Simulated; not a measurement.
## AgAu under changes of volume

One of the cells (17.836 Å³/atom); the others are scaled copies at fixed shape and fractional positions:

```
CELL_PARAMETERS angstrom
2.91800 0.00000 0.00000
0.00000 2.91800 0.00000
0.00000 0.00000 4.18952
ATOMIC_POSITIONS crystal
Ag 0.00000 0.00000 0.00000
Au 0.50000 0.50000 0.50000
```

The cell was built by a generator and needn't be a form met in nature.

| Property | Result |
| --- | --- |
| Program | unnamed code |
| Functional | PBE |
| Potentials or basis | built-in PAW |
| Cutoff | 420 eV (not typed: the program's choice for these potentials) |
| k mesh | 9 × 9 × 6 |
| Occupations | fermi-dirac, width 0.05 eV |
| Spin | no spin polarisation |

| volume (Å³/atom) | energy over the lowest point (meV/atom) | pressure (GPa) |
| --- | --- | --- |
| 16.766 | ? | ? |
| 17.123 | 11.53 | 5.4 |
| 17.480 | 2.80 | 2.5 |
| 17.836 | 0.00 | 0.0 |
| 18.193 | 2.36 | -2.1 |
| 18.550 | 9.22 | -4.0 |
| 18.906 | 19.98 | -5.6 |

What does the run at 16.766 Å³/atom give?

Energy over the lowest point 27.03 meV/atom; pressure 8.6 GPa.

Worked out: A Birch-Murnaghan fit of order 3 (a polynomial in V^(-2/3)) to the other rows has its minimum at 17.84 Å³/atom with B0 = V·E''(V) = 116 GPa and B' = 5.8 at fixed shape and positions, which overstates the stiffness. It gives 27.05 meV/atom at 16.766 Å³/atom, against the run's 27.03, and -dE/dV = 8.6 GPa, against 8.6.

Energies are extrapolated to zero smearing.

Timing: 7 timed runs behind this (PBE single point; inputs of 2 atoms) needed 1.4 to 2 s of wall time each (median 1.4 s), on one thread of Intel Xeon at 2.3 GHz. Launch command: `dft run input.yaml --threads 1 --pin off --max-ram 3584MiB --backend cpu --events-out ev --progress --plain --runs-dir out`. The hosts were shared, so the times are rough. The program was a development build.
